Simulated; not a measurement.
The calculation used an electronic-structure code, DFT PBE, scalar-relativistic, plane waves, PAW. All cells share a 420 eV cutoff and Γ-centred k meshes spaced at most about 0.3 Å⁻¹ (about 0.25 or finer for metals, 2π included). Cells run with spin keep no moment; the others have no spin polarisation.

All energies are static (0 K, no zero-point motion).

Two forms of TiAl₃N₄ were relaxed alike.

A.

```
CELL_PARAMETERS angstrom
2.90565 0.00000 0.00000
0.00000 2.90565 0.00000
0.00000 0.00000 8.35620
ATOMIC_POSITIONS crystal
Ti 0.00000 0.00000 0.50000
Al 0.00000 0.00000 0.00000
Al 0.50000 0.50000 0.24371
Al 0.50000 0.50000 0.75629
N 0.00000 0.00000 0.24092
N 0.50000 0.50000 0.50000
N 0.00000 0.00000 0.75908
N 0.50000 0.50000 0.00000
```

B.

```
CELL_PARAMETERS angstrom
-2.06659 2.06659 4.14067
2.06659 -2.06659 4.14067
2.06659 2.06659 -4.14067
ATOMIC_POSITIONS crystal
Ti 0.00000 0.00000 0.00000
Al 0.50000 0.50000 0.00000
Al 0.75000 0.25000 0.50000
Al 0.25000 0.75000 0.50000
N 0.74029 0.74029 0.00000
N 0.25971 0.25971 0.00000
N 0.50000 0.00000 0.50000
N 0.00000 0.50000 0.50000
```

Question: Which placement of the atoms is lower in energy, and by how much?

Answer: A is lower, by 67 meV/atom. The two share one framework of sites and differ in which element sits where. A has Ti and Al ordered on rock salt sites, space group P4/mmm (No. 123), 8.8 Å³/atom and no gap on its mesh; B has Ti and Al ordered on rock salt sites, space group I4/mmm (No. 139), 8.8 Å³/atom and no gap. Counting N atoms around Al and Ti (those within 1.25 times the shortest such distance or 1.15 times the sum of covalent radii), A and B both have Ti 6, Al 6. Both come from invented guesses.

Cells relaxed within their symmetry can be saddle points.
